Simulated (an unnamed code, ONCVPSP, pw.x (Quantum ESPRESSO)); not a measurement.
**Equation-of-state test of one ONCV potential (phosphorus (P))**

ONCVPSP 4.0.1.1 (patched build) input, shortened (lines: element, Z, core and valence counts, functional; n l f; lmax; l rc ep ncon nbas qcut; lloc lpopt rc5 dvloc0; l nproj debl; icmod fcfact rcfact), PBE, scalar-relativistic:

```
  P 15.00    3    2        4      upf
    1    0    2.00
    2    0    2.00
    2    1    6.00
    3    0    2.00
    3    1    3.00
    1
    0    1.45    0.00    3    7    4.30
    1    1.95    0.00    3    6    4.20
    4    4    1.05    0.00
    0    2    3.50
    1    2    3.30
    3    5.50    1.55
```

Crystal test: fcc P in pw.x 7.5, no spin, 14³ k-points, Fermi–Dirac smearing 0.01 Ry, cutoffs 120/480 Ry. The reference is all-electron LAPW (unnamed code) with the same functional, mesh and smearing; V0 and B0 come from Birch–Murnaghan fits to the pressures at five volumes. Errors are pseudo minus all-electron; Δ is the rms difference of the E(V) curves that follow from these fits, minima aligned, over ±6 % about the mean V0. Mesh and smearing are coarse, so the numbers serve the comparison and aren't converged zero-temperature values; the lattice is a test structure that the element need not adopt.

All-electron: a0 = 3.878 Å (V0 = 14.58 Å³/atom), B0 = 88.9 GPa.

Problem. How far does the potential miss the all-electron equation of state?

Solution. mean pressure error (GPa): +1.97; a0 (Å): 3.907; a0 error (%): +0.75; B0 error (%): -1.0; Δ (meV/atom): 6.4. This is a poor potential for the solid.

```tsv
V (Å³/atom)	P all-electron (GPa)	P pseudo (GPa)
14.029	3.66	5.96
14.398	1.11	3.24
14.767	-1.13	0.83
15.136	-3.12	-1.31
15.505	-4.89	-3.24
```

Problem. At the middle volume, how do free energy and pressure move when the wave cutoff is lowered (ecutrho kept at four times it)?

Solution.

```csv
cutoff (Ry),shift of F (meV/atom),shift of P (GPa)
54,+11.9,+0.04
72,+5.8,+0.01
96,+4.1,+0.07
```

The run at the middle volume (104 k-points, 6 iterations) took about 44 s on one core of a shared host (Neoverse-N1, 64 threads, 124 GiB, load 59).
